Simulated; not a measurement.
Theory: DFT PBE, scalar-relativistic, plane waves, PAW. Settings: cutoff 420 eV, Γ-centred meshes spaced at most about 0.3 Å⁻¹, and about 0.25 Å⁻¹ or finer for metals (2π included), Gaussian smearing. No spin polarisation.

Each guess is relaxed in cell and atoms at zero pressure, on a coarse mesh first where it starts far from rest and then on a converged one. The steps can't lower the symmetry of the start, but it can rise. Energies are static (0 K, no zero-point motion).

Two unrelaxed guesses for Sc2Si2Se:

A.

```
Sc Si Se
1.0
     2.68101    1.54788    4.58061
    -2.68101    1.54788    4.58061
     0.00000   -3.09577    4.58061
Sc Si Se
2 2 1
Direct
  0.39157 0.39157 0.39157
  0.60843 0.60843 0.60843
  0.23749 0.23749 0.23749
  0.76251 0.76251 0.76251
  0.00000 0.00000 0.00000
```

B.

```
Sc Si Se
1.0
    -2.59277    2.59277    3.41535
     2.59277   -2.59277    3.41535
     2.59277    2.59277   -3.41535
Sc Si Se
2 2 1
Direct
  0.19079 0.19079 0.00000
  0.80921 0.80921 0.00000
  0.75000 0.25000 0.50000
  0.25000 0.75000 0.50000
  0.50000 0.50000 0.00000
```

Problem. Do they relax into the same structure? If not, which is lower?

Solution. No. A ends lower, by 0.92 eV/atom. A: R-3m at 22.8 Å³/atom → R-3m at 18.8 Å³/atom; B: I4/mmm at 18.4 Å³/atom → I4/mmm at 32.4 Å³/atom. Counting Se or Si atoms around Sc (for each partner element, those within 1.25 times its shortest distance or 1.15 times the sum of covalent radii, where it is the nearest in units of that sum or under 1.3), the end of A has Sc 9 and the end of B has Sc 5. The end of A holds Si–Si nets (shortest 2.29 Å); in the end of B the shortest Si–Si distance is 3.78 Å. End of A. Conventional cell: a = 3.930 Å, c = 21.072 Å. Sc has 3 Si at 2.79 Å, 3 Se at 2.86 Å and 3 Si at 2.97 Å; around Si lie 3 Si at 2.29 Å, 3 Sc at 2.79 Å and 3 Sc at 2.97 Å; around Se lie 6 Sc at 2.86 Å. End of B. Conventional cell: a = 5.347 Å, c = 11.332 Å. Sc is surrounded by 1 Se at 2.50 Å and 4 Si at 2.69 Å; around Si lie 4 Sc at 2.69 Å; Se is surrounded by 2 Sc at 2.50 Å.

Ends held by symmetry can be saddle points. Neither end is the lowest form computed: that has space group P-3m1 (No. 164) and lies 70 meV/atom below the better end. Some types were kept out of the candidates beforehand, so the set may lack a known form.
